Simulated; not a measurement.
In started at a second open point in bixbyite In2O3, 81 atoms, charge +2

The calculation used an electronic-structure code, DFT, PBEsol, PAW, plane waves.

Input file:

```yaml
crystal:
  lattice:
    - [10.161438, 0.000000, 0.000000]
    - [0.000000, 10.161438, 0.000000]
    - [0.000000, 0.000000, 10.161438]
  atoms:
    - { symbol: In, position: [0.254025, 0.247674, 0.249693] }
    - { symbol: In, position: [0.467345, 0.995698, 0.248046] }
    - { symbol: In, position: [0.034526, 0.001949, 0.747159] }
    - { symbol: In, position: [0.248070, 0.466814, 0.999837] }
    - { symbol: In, position: [0.751938, 0.035894, 0.995983] }
    - { symbol: In, position: [0.999496, 0.247520, 0.469149] }
    - { symbol: In, position: [0.996103, 0.747981, 0.033990] }
    - { symbol: In, position: [0.037405, 0.499428, 0.247896] }
    - { symbol: In, position: [0.249752, 0.035032, 0.499389] }
    - { symbol: In, position: [0.501453, 0.246480, 0.030950] }
    - { symbol: In, position: [0.534585, 0.499354, 0.248470], spin: 0.077 }
    - { symbol: In, position: [0.749266, 0.531721, 0.999300] }
    - { symbol: In, position: [0.249333, 0.962498, 0.996276] }
    - { symbol: In, position: [0.500815, 0.252075, 0.536275], spin: 0.077 }
    - { symbol: In, position: [0.532860, 0.000778, 0.745612] }
    - { symbol: In, position: [0.965282, 0.000301, 0.250666] }
    - { symbol: In, position: [0.750377, 0.251554, 0.250775] }
    - { symbol: In, position: [0.749610, 0.467380, 0.500418], spin: 0.077 }
    - { symbol: In, position: [0.249730, 0.531933, 0.500229], spin: 0.077 }
    - { symbol: In, position: [0.002597, 0.751744, 0.533737] }
    - { symbol: In, position: [0.998168, 0.250160, 0.968212] }
    - { symbol: In, position: [0.245592, 0.746225, 0.250425] }
    - { symbol: In, position: [0.503021, 0.747814, 0.464619], spin: 0.077 }
    - { symbol: In, position: [0.250086, 0.251949, 0.750696] }
    - { symbol: In, position: [0.465973, 0.501307, 0.748362], spin: 0.077 }
    - { symbol: In, position: [0.750689, 0.750032, 0.747744] }
    - { symbol: In, position: [0.253939, 0.747197, 0.751158] }
    - { symbol: In, position: [0.748985, 0.753159, 0.251220] }
    - { symbol: In, position: [0.747913, 0.247113, 0.748352] }
    - { symbol: In, position: [0.969400, 0.501125, 0.748633] }
    - { symbol: In, position: [0.747877, 0.966246, 0.501578] }
    - { symbol: In, position: [0.497573, 0.749570, 0.966266] }
    - { symbol: In, position: [0.501202, 0.497143, 0.501993], spin: 0.077 }
    - { symbol: O, position: [0.391589, 0.155105, 0.380646] }
    - { symbol: O, position: [0.611978, 0.345223, 0.379444], spin: 0.077 }
    - { symbol: O, position: [0.110097, 0.153281, 0.618832] }
    - { symbol: O, position: [0.381254, 0.392648, 0.151303] }
    - { symbol: O, position: [0.383050, 0.611799, 0.346956], spin: 0.077 }
    - { symbol: O, position: [0.617269, 0.106472, 0.155007] }
    - { symbol: O, position: [0.153920, 0.381851, 0.390735] }
    - { symbol: O, position: [0.345806, 0.382793, 0.610830], spin: 0.077 }
    - { symbol: O, position: [0.156776, 0.613190, 0.111768] }
    - { symbol: O, position: [0.111329, 0.345009, 0.116762] }
    - { symbol: O, position: [0.116900, 0.108942, 0.348222] }
    - { symbol: O, position: [0.343538, 0.115191, 0.109766] }
    - { symbol: O, position: [0.605872, 0.654006, 0.118783] }
    - { symbol: O, position: [0.390733, 0.846711, 0.119856] }
    - { symbol: O, position: [0.846349, 0.884400, 0.108025] }
    - { symbol: O, position: [0.658006, 0.382798, 0.110623] }
    - { symbol: O, position: [0.879733, 0.110976, 0.844110] }
    - { symbol: O, position: [0.652495, 0.116744, 0.609743] }
    - { symbol: O, position: [0.842914, 0.117205, 0.386369] }
    - { symbol: O, position: [0.383024, 0.110743, 0.655251] }
    - { symbol: O, position: [0.890029, 0.344512, 0.619017] }
    - { symbol: O, position: [0.888883, 0.152378, 0.117588] }
    - { symbol: O, position: [0.881348, 0.388007, 0.350204] }
    - { symbol: O, position: [0.881172, 0.610009, 0.157143] }
    - { symbol: O, position: [0.111423, 0.849232, 0.882106] }
    - { symbol: O, position: [0.115624, 0.609895, 0.656153] }
    - { symbol: O, position: [0.116995, 0.387845, 0.847495] }
    - { symbol: O, position: [0.109508, 0.652816, 0.381502] }
    - { symbol: O, position: [0.618859, 0.887367, 0.343935] }
    - { symbol: O, position: [0.115991, 0.886546, 0.152470] }
    - { symbol: O, position: [0.343638, 0.883494, 0.391751] }
    - { symbol: O, position: [0.153663, 0.883890, 0.610973] }
    - { symbol: O, position: [0.344347, 0.617024, 0.886018] }
    - { symbol: O, position: [0.392623, 0.347240, 0.882403] }
    - { symbol: O, position: [0.611078, 0.155353, 0.882310] }
    - { symbol: O, position: [0.153570, 0.119957, 0.889741] }
    - { symbol: O, position: [0.887646, 0.652825, 0.882869] }
    - { symbol: O, position: [0.881145, 0.890065, 0.654508] }
    - { symbol: O, position: [0.654757, 0.882373, 0.885352] }
    - { symbol: O, position: [0.610038, 0.847029, 0.618730] }
    - { symbol: O, position: [0.391720, 0.655603, 0.621344], spin: 0.077 }
    - { symbol: O, position: [0.887500, 0.844751, 0.381731] }
    - { symbol: O, position: [0.618521, 0.608031, 0.846231] }
    - { symbol: O, position: [0.620083, 0.391359, 0.659683], spin: 0.077 }
    - { symbol: O, position: [0.378900, 0.887726, 0.844735] }
    - { symbol: O, position: [0.845470, 0.616473, 0.611522] }
    - { symbol: O, position: [0.656049, 0.618216, 0.391812], spin: 0.077 }
    - { symbol: O, position: [0.846515, 0.382771, 0.889413] }
  symmetry: { detect: false }
kpoints:
  mp_grid: { grid: [1, 1, 1], shift: [0.25, 0.25, 0.25] }
hamiltonian:
  xc: pbesol
total_charge: 2
magnetization:
  spin_polarized: true
scf:
  occupations: { method: fermi_dirac, width: 0.01 }
relax:
  f_tol: 0.03
  max_steps: 80
  escape_saddle: false
  adjacent_minimum: "off"
output:
  forces: true
  eigenvalues: true
  populations: true
  charged_corrections: { epsilon: 9 }
```

Launch command:

```sh
dft run in.yaml --threads 8 --pin off --max-ram 118750MiB --runs-dir r --events-out ev --progress --plain --backend cuda --devices 0,
```

Output (machine lines and repeated set-up lines are left out; […] marks rows cut from tables):

```
Pseudopotentials: kind: paw
Functional definition: PBEsol
  exchange = pbesol_x
  correlation = pbesol_c
Crystal: 81 atoms, lattice volume = 1049.217 Å³
Basis set: ecut = 420 eV, 20377 PW (Γ), exchange–correlation on 144×144×144 points (8 copies of the dense FFT grid, shifted against one another)
Bands: 440, of which v1, the nominal top of the filled ones, is band 358 counted from 1 (357 counted from 0)
Symmetry: 1 space group operations
k-points: 1
Non-local potential: In, projectors of the file, l = 0: 2, l = 1: 2, l = 2: 2, l = 3: 2
Non-local potential: O, projectors of the file, l = 0: 2, l = 1: 2, l = 2: 1
[…]
Initial density: superposition of atomic densities (chi_scale 0.1, normalization cell, long waves kept (reshape's long-wave potential 0.44 eV rms))
Starting moments: Σ|m| = 1.001 μB on 13 of 81 sites
Initial wavefunctions: pseudopotential atomic-orbital guess
Functional: x = pbesol(κ = 0.804, μ = 0.12345679012345678), c = pbesol(β = 0.046)
SCF iter   1: F=—  HF=-209293.833806 eV  |F-HF|=—  |Δ(HF+E_count)|=         —  Δρ=3.58e-2 (↑3.47e-2 ↓3.58e-2)  dr2=3.96e1  dr2_m=5.45e-2  M=0.900 μB ∫|m|=0.927 μB  β_m=0.30  ethr=3.10e-3  ⟨swp⟩=5.5  Hψ=3178  notcnv=0  defer=40
[…]
spin=Collinear: Resta preconditioning applied to the charge; magnetization (m = ρ↑ − ρ↓) channel mixes plain (no charge-response kernel on spin).
SCF iter   2: F=—  HF=-209287.203707 eV  |F-HF|=—  |Δ(HF+E_count)|=    6.63e0  Δρ=2.45e-2 (↑2.38e-2 ↓2.45e-2)  dr2=1.92e1  dr2_m=3.36e-2  M=0.975 μB ∫|m|=1.007 μB  β_m=0.30  ethr=3.10e-3  ⟨swp⟩=2.0  Hψ=1020  notcnv=0  defer=156
[…]
Mixer restart at iter 7: flushing history
spin-set hold released at iteration 7 (site moments contracting): the magnetisation degrees of freedom join the quasi-Newton model from the next iteration; the mixer history was flushed
[…]
SCF 1 converged in 11 iterations: F = -209280.955076 eV  dr2 = 7.59e-6
[…]
relax step   1: F+E_penalty+E_count = -209280.95507595 eV  Δ(F+E_penalty+E_count) = +0.000e0 eV  max|allowed force component| = 5.859e0 eV/Å  Δτ_max = 0.0000 Å  (11 SCF iters, dr2 threshold 2.25e-5 eV, accepted)
Initial density: handed on by an earlier stage of this run
Starting moments: Σ|m| = 1.001 μB on 13 of 81 sites; this step starts from the density that it was given
Initial wavefunctions: those handed on with the density
[…]
spin=Collinear: Resta preconditioning applied to the charge; magnetization (m = ρ↑ − ρ↓) channel mixes plain (no charge-response kernel on spin).
[…]
relax step   2: F+E_penalty+E_count = -209285.19992514 eV  Δ(F+E_penalty+E_count) = -4.245e0 eV  max|allowed force component| = 1.259e0 eV/Å  Δτ_max = 0.1951 Å  (7 SCF iters, dr2 threshold 1.00e-4 eV, accepted)
[…]
spin=Collinear: Resta preconditioning applied to the charge; magnetization (m = ρ↑ − ρ↓) channel mixes plain (no charge-response kernel on spin).
WARN: the starting moments were not kept: the SCF closed with an absolute magnetisation of 2.8e-2 μB, where they sum to 1.001 μB in size (13 sites). That is at most 0.1 of that sum. Measured as dr2_m measures the in/out step, that magnetisation stands 9.8e-6 eV from none, at or under the dr2_threshold of 9.9e-5 eV: it is no larger than a step whose dr2_m would equal this threshold. The system may
relax step   3: F+E_penalty+E_count = -209285.96247573 eV  Δ(F+E_penalty+E_count) = -7.626e-1 eV  max|allowed force component| = 1.610e-1 eV/Å  Δτ_max = 0.1475 Å  (11 SCF iters, dr2 threshold 9.91e-5 eV, accepted)
[…]
spin=Collinear: Kerker preconditioning applied to the charge; magnetization (m = ρ↑ − ρ↓) channel mixes plain (no charge-response kernel on spin).
[…]
the starting moments were not kept: the SCF closed with an absolute magnetisation of 3.9e-3 μB, where they sum to 1.001 μB in size (13 sites). That is at most 0.1 of that sum. Measured as dr2_m measures the in/out step, that magnetisation stands 1.8e-7 eV from none, at or under the dr2_threshold of 1.6e-6 eV: it is no larger than a step whose dr2_m would equal this threshold.
SCF 4 converged in 9 iterations: F = -209285.975629 eV  dr2 = 7.70e-7
  greatest PAW one-centre occupation: 0.991 electrons in one spin orbital (limit 2), on the In atom at site 27 (counted from 0), in its partial waves of l = 2
relax step   4: F+E_penalty+E_count = -209285.97562914 eV  Δ(F+E_penalty+E_count) = -1.315e-2 eV  max|allowed force component| = 1.715e-2 eV/Å  Δτ_max = 0.0192 Å  (9 SCF iters, dr2 threshold 1.62e-6 eV, accepted)
[…]
preconditioner: auto → Kerker (q_TF=auto, 2.559 Å⁻¹)  [metal: Δε(μ)=0.000 eV  Ē_g=16.025 eV  σ=0.010 eV  W_gap=0.00  n_scr=304 (ndim 8)  ℏωp=30.7 eV  f_vac=0.042  D(μ)=50.00/eV (n_scr^D=460)]
spin=Collinear: Kerker preconditioning applied to the charge; magnetization (m = ρ↑ − ρ↓) channel mixes plain (no charge-response kernel on spin).
[…]
SCF iter   5: F=-209285.975630 eV  HF=-209285.975630 eV  |F-HF|=1.19e-8  |Δ(HF+E_count)|=   6.98e-9  Δρ=4.60e-7 (↑4.60e-7 ↓4.28e-7)  dr2=1.89e-8  dr2_m=7.56e-10  M=0.001 μB ∫|m|=0.001 μB  β_m=0.83  ethr=7.59e-12  ⟨swp⟩=1.0  Hψ=2115  notcnv=0
SCF iter   6: F=-209285.975630 eV  HF=-209285.975630 eV  |F-HF|=3.41e-9  |Δ(HF+E_count)|=  9.90e-10  Δρ=2.86e-7 (↑2.86e-7 ↓2.64e-7)  dr2=5.64e-9  dr2_m=3.11e-10  M=0.001 μB ∫|m|=0.001 μB  ethr=2.64e-12  ⟨swp⟩=1.0  Hψ=1902  notcnv=0
the starting moments were not kept: the SCF closed with an absolute magnetisation of 9.0e-4 μB, where they sum to 1.001 μB in size (13 sites). That is at most 0.1 of that sum. Measured as dr2_m measures the in/out step, that magnetisation stands 9.6e-9 eV from none, at or under the dr2_threshold of 1.0e-7 eV: it is no larger than a step whose dr2_m would equal this threshold.
SCF 5 converged in 6 iterations: F = -209285.975630 eV  dr2 = 5.64e-9
relax step   5: F+E_penalty+E_count = -209285.97562964 eV  Δ(F+E_penalty+E_count) = -4.964e-7 eV  max|allowed force component| = 1.717e-2 eV/Å  Δτ_max = 0.0000 Å  (6 SCF iters, accepted)
SCF converged after 6 iterations
Magnetization: 0.0009 μB (357.5004 up, 357.4996 down)
Absolute magnetization: 0.0009 μB (∫|ρ↑−ρ↓|, with the PAW one-centre terms)
Spin contamination: 0.0000 ħ² per cell (⟨S²⟩ above its minimum at these occupations)
Per-site moments (μB) at R_I (Å): [(3.3263141688050425e-6, 0.8980716196023899), (2.158971061580052e-6, 0.8791731942415495), (1.6391148856772753e-6, 0.8773192997299564), (2.1580092008861204e-6, 0.879160386499585), (1.6395671874827847e-6, 0.8773442808422535), (2.1576393231877363e-6, 0.8791066746721009), (1.6393350184166315e-6, 0.877346110020773), (2.196425696247003e-6, 0.875591420748134), (2.1964521
Free energy (F): -209285.975630 eV
Harris-Foulkes:  -209285.975630 eV  (|F-HF|=3.41e-9)
Internal energy: -209285.961767 eV  (E = F + TS)
E sigma→0 (E₀):  -209285.968698 eV
Entropy (-TS):   -0.013863 eV (-0.171 meV/atom)
Fermi energy:    10.709542 eV
--- Per-component energies (eV) ---
  E_band       = 67.516636
  E_kinetic    = 16477.786859
  E_local      = -49525.801304  (includes V_loc(G=0)·N_el)
  E_nonlocal   = 14606.000958
  E_hartree    = 19104.764384
  E_xc         = -10480.003559
  E_vxc        = -7716.687725  (∫ρ·V_xc dr)
  E_paw        = -142269.597425  (= ΣΔE_a)
  E_vpaw       = -11983.426775  (= ΣTr[D̂ρ^β])
  E_aug_tail   = 0.115780  (compensation charges beyond the density's cutoff)
  E_ewald      = -57208.706061
  E_core_change = 9.478602  (= ΣΔE_core)
  E_smearing   = -0.013863  (= −TS)
  E_closure    = -0.000000  (closes the sum)
  E_deformation_potential = 35.097959  (in the stress; not in F)
  Σ components = -209285.975630   (vs F -209285.975630, Δ=0.00e0)
--- Forces (eV/Å), atoms counted from 1 ---
  atom   1  In    -0.00200608    -0.00247603    -0.00322206
  atom   2  In     0.00674191    -0.00173889    -0.00109988
[…]
  atom  80  O     -0.00931475    -0.00706135    -0.01546913
  atom  81  O     -0.00079298     0.00041344     0.00141346
  max |Σ_I F_I| component: 5.90e-6 eV/Å
--- Charged-cell corrections in eV (Makov–Payne, q = +2.000 e, ε = 9.000) ---
  F (periodic)     = -209285.975630  (uncorrected; the corrections below are reported, never added to it)
  E_corr1          = +0.893489  (monopole, q²α_M/2εL)
  F Makov-Payne    = -209285.082141  (F + E_corr1; no measured alignment; for a localised charge, not one spread in a band: unchecked)
--- Band table (eV) ---
  k-point 0 ↑: bands = ["-8.9996", "-8.7073", "-8.6700", "-8.6698", "-8.5768", "-8.5176", "-8.5175", "-8.3844", "-8.3843", "-8.3492", "-8.3490", "-8.3329", "-8.2993", "-8.2958", "-8.2789", "-8.2787", "-8.2113", "-8.1939", "-8.1938", "-8.1386", "-8.1383", "-8.1017", "-8.1016", "-8.0786", "-8.0630", "-8.0628", "-8.0252", "-8.0250", "-8.0250", "-7.9288", "-7.9287", "-7.9212", "-7.8981", "-7.8776", "- …
  k-point 0 ↓: bands = ["-8.9996", "-8.7073", "-8.6700", "-8.6698", "-8.5768", "-8.5176", "-8.5175", "-8.3844", "-8.3843", "-8.3492", "-8.3490", "-8.3329", "-8.2993", "-8.2957", "-8.2789", "-8.2787", "-8.2113", "-8.1939", "-8.1938", "-8.1386", "-8.1383", "-8.1017", "-8.1016", "-8.0786", "-8.0630", "-8.0628", "-8.0251", "-8.0250", "-8.0250", "-7.9288", "-7.9287", "-7.9212", "-7.8981", "-7.8776", "- …
--- Relaxed structure (5 steps of the walk, 5 accepted, 0 SCFs on fresh bases) ---
  F+E_penalty+E_count = -209285.97562964 eV   max|allowed force component| = 1.717e-2 eV/Å
  atoms:
    - { symbol: In, position: [0.24721775706209773, 0.24692263319276828, 0.24722892603419508] }
    - { symbol: In, position: [0.46449185196863274, 0.9985970180138186, 0.24383945899878343] }
    - { symbol: In, position: [0.03540312144165945, -0.0010131855197123188, 0.7521604037997558] }
    - { symbol: In, position: [0.2438385777403012, 0.4641880436067496, 0.9988992705163775] }
    - { symbol: In, position: [0.7521727924270636, 0.035108443481776684, 0.9992736312759016] }
    - { symbol: In, position: [0.9988841088511392, 0.24354854518699218, 0.4644915560182658] }
    - { symbol: In, position: [0.9992914997682846, 0.7518679626853821, 0.0354174383833122] }
    - { symbol: In, position: [0.03208958488305908, 0.4977658287122842, 0.2448578282535973] }
    - { symbol: In, position: [0.24483751745323903, 0.03179399128656676, 0.498073254705276] }
    - { symbol: In, position: [0.49806692484401677, 0.2445447880998611, 0.032089228944507595] }
    - { symbol: In, position: [0.5294251938396553, 0.5037712231387572, 0.22290848784086328] }
    - { symbol: In, position: [0.7560162291192517, 0.535092759413362, 1.0009787118391316] }
    - { symbol: In, position: [0.24769862562566747, 0.9641648776495766, 1.000598802512512] }
    - { symbol: In, position: [0.5040643297879939, 0.2226061791387782, 0.5294148913347733] }
    - { symbol: In, position: [0.5353851828747472, 0.000681023257489484, 0.756020505866769] }
    - { symbol: In, position: [0.964462042661814, 0.0002997491566914284, 0.24769842559259367] }
    - { symbol: In, position: [0.7481208637429095, 0.24935056081834672, 0.2458865816497851] }
    - { symbol: In, position: [0.7769492556313846, 0.470173239090304, 0.49582467691744286] }
    - { symbol: In, position: [0.22293046110089612, 0.5291359247818396, 0.5040766079106211] }
    - { symbol: In, position: [0.000967996665570776, 0.7557301348247782, 0.5353772385578965] }
    - { symbol: In, position: [1.00060172943784, 0.24739899453047462, 0.9644637193567881] }
    - { symbol: In, position: [0.24589004649753343, 0.7478245015817049, 0.24965249326981118] }
    - { symbol: In, position: [0.49582395412006286, 0.776637884808102, 0.47044717106670364] }
    - { symbol: In, position: [0.24964006715761852, 0.2455933190820263, 0.748113555909991] }
    - { symbol: In, position: [0.4704411239099195, 0.4955227545204016, 0.7769178893651341] }
    - { symbol: In, position: [0.75266103878825, 0.7523696559235993, 0.752675203446664] }
    - { symbol: In, position: [0.25174860985323033, 0.749926071791064, 0.7539885360417373] }
    - { symbol: In, position: [0.7502305621075246, 0.7536897617771241, 0.2517547775948283] }
    - { symbol: In, position: [0.7539819779178112, 0.2514670880987635, 0.7502364974122553] }
    - { symbol: In, position: [0.9677719680968753, 0.501506582132365, 0.7550402225666979] }
    - { symbol: In, position: [0.7550212121370872, 0.9674863565884326, 0.5017966575543156] }
    - { symbol: In, position: [0.5017879890302841, 0.7547335547342247, 0.9677766553913858] }
    - { symbol: In, position: [0.49991614060899076, 0.4996035089548529, 0.499900955871147] }
    - { symbol: O, position: [0.38721668752267935, 0.14791430006085474, 0.37828334954946025] }
    - { symbol: O, position: [0.598861184868206, 0.3507770154637627, 0.3821191914724122] }
    - { symbol: O, position: [0.11053448918066965, 0.1525835333243049, 0.616959966429043] }
    - { symbol: O, position: [0.37828414927411247, 0.38692210969303226, 0.14823370366398106] }
    - { symbol: O, position: [0.38213457805728135, 0.5985781551906167, 0.35109829979988744] }
    - { symbol: O, position: [0.6169747978682831, 0.11025200392503068, 0.15286787373919059] }
    - { symbol: O, position: [0.14824361526591687, 0.37798603210229176, 0.3872297078364748] }
    - { symbol: O, position: [0.3510828463532616, 0.3818238803690808, 0.5988810342241395] }
    - { symbol: O, position: [0.1528672688006456, 0.6166657541732936, 0.11055589117859285] }
    - { symbol: O, position: [0.10795082687133213, 0.3436111280655145, 0.11621664424101684] }
    - { symbol: O, position: [0.11620515744992008, 0.10766370706918689, 0.34391419751338775] }
    - { symbol: O, position: [0.3439106959157343, 0.115911133557163, 0.10795019142477677] }
    - { symbol: O, position: [0.6132723111345394, 0.6600818132823906, 0.11895793847029043] }
    - { symbol: O, position: [0.3879616937100954, 0.8415663242824917, 0.1198708552916561] }
    - { symbol: O, position: [0.8444483323731535, 0.8826295033387355, 0.11039751427415248] }
    - { symbol: O, position: [0.654020828999803, 0.38165132166113763, 0.10489160912571702] }
    - { symbol: O, position: [0.8829344122297186, 0.1101077732516825, 0.8444446048634132] }
    - { symbol: O, position: [0.6603820056330516, 0.11866917864069523, 0.613275716408569] }
    - { symbol: O, position: [0.8418676867347616, 0.11957450971379922, 0.38796408881496713] }
    - { symbol: O, position: [0.38194189151738744, 0.10460037381335235, 0.6540215811558546] }
    - { symbol: O, position: [0.894979400712903, 0.3455632482716539, 0.6179400389112225] }
    - { symbol: O, position: [0.8894723658514719, 0.1551254334990385, 0.11694324837048974] }
    - { symbol: O, position: [0.8809099191743237, 0.3863033140887007, 0.33952208617453045] }
    - { symbol: O, position: [0.8799911198148076, 0.6116076552543636, 0.15801269789314587] }
    - { symbol: O, position: [0.11040031420716306, 0.8441438845252855, 0.8829214444971719] }
    - { symbol: O, position: [0.11895753482243485, 0.6129683723729404, 0.6603719096980941] }
    - { symbol: O, position: [0.11985964846176513, 0.3876538524273858, 0.8418745802313612] }
    - { symbol: O, position: [0.10490050966727453, 0.6537206136943342, 0.3819568128494714] }
    - { symbol: O, position: [0.6179320993814882, 0.8946871437756942, 0.3458407954538121] }
    - { symbol: O, position: [0.11694194551615457, 0.8891821742815932, 0.15543079564619974] }
    - { symbol: O, position: [0.33951879612361524, 0.8806053470669402, 0.38661340579385045] }
    - { symbol: O, position: [0.1580083697630467, 0.8796924581619466, 0.6119112237001316] }
    - { symbol: O, position: [0.3458394499483116, 0.6176174495425761, 0.8949869129414744] }
    - { symbol: O, position: [0.38660787026003157, 0.33921972654084526, 0.8809067133180908] }
    - { symbol: O, position: [0.6119093295082632, 0.15770807195806677, 0.8799926923614205] }
    - { symbol: O, position: [0.15542793779106923, 0.11663657112886958, 0.889464663576468] }
    - { symbol: O, position: [0.8919147665046144, 0.6556611896812764, 0.8836757372686664] }
    - { symbol: O, position: [0.88366051883333, 0.8916244306796968, 0.6559529538610641] }
    - { symbol: O, position: [0.6559420614237418, 0.8833644986871976, 0.8919223908495958] }
    - { symbol: O, position: [0.6126584224656915, 0.8513442137861045, 0.6215831443781967] }
    - { symbol: O, position: [0.4009732534976109, 0.6484702588330683, 0.6177354802636024] }
    - { symbol: O, position: [0.8893404617459496, 0.8467099756922345, 0.3829006173689626] }
    - { symbol: O, position: [0.6215685553554726, 0.6123441695146099, 0.8516463325021753] }
    - { symbol: O, position: [0.617755626138081, 0.40071873607610886, 0.6487626815936158] }
    - { symbol: O, position: [0.38290499991265087, 0.8890352929685565, 0.8469947718110215] }
    - { symbol: O, position: [0.851636331705358, 0.6213010414471881, 0.6126765070874816] }
    - { symbol: O, position: [0.648766711767667, 0.6174437721740025, 0.40097646238497814] }
    - { symbol: O, position: [0.8470088827327479, 0.3826097783517619, 0.8893466779369054] }
--- Löwdin populations: 81 sites ---
  site symbol       q [e]    m [muB]
     0     In     11.8365     0.0000
     1     In     11.8499     0.0000
[…]
    79      O      6.6935     0.0000
    80      O      6.7050     0.0000
  spilling = 0.002949 (of n_electrons = 715.000000)
```

Total energies depend on the potentials used, so only differences within one code and one set of settings carry meaning.

One k point and one spin start were run, so the state needn't be the lowest, and an added charge can sit in a band of the host.

Time: 11 s of wall time on one NVIDIA GB300 with 8 processor threads, on a host shared with other runs; peak host memory 2.2 GiB.
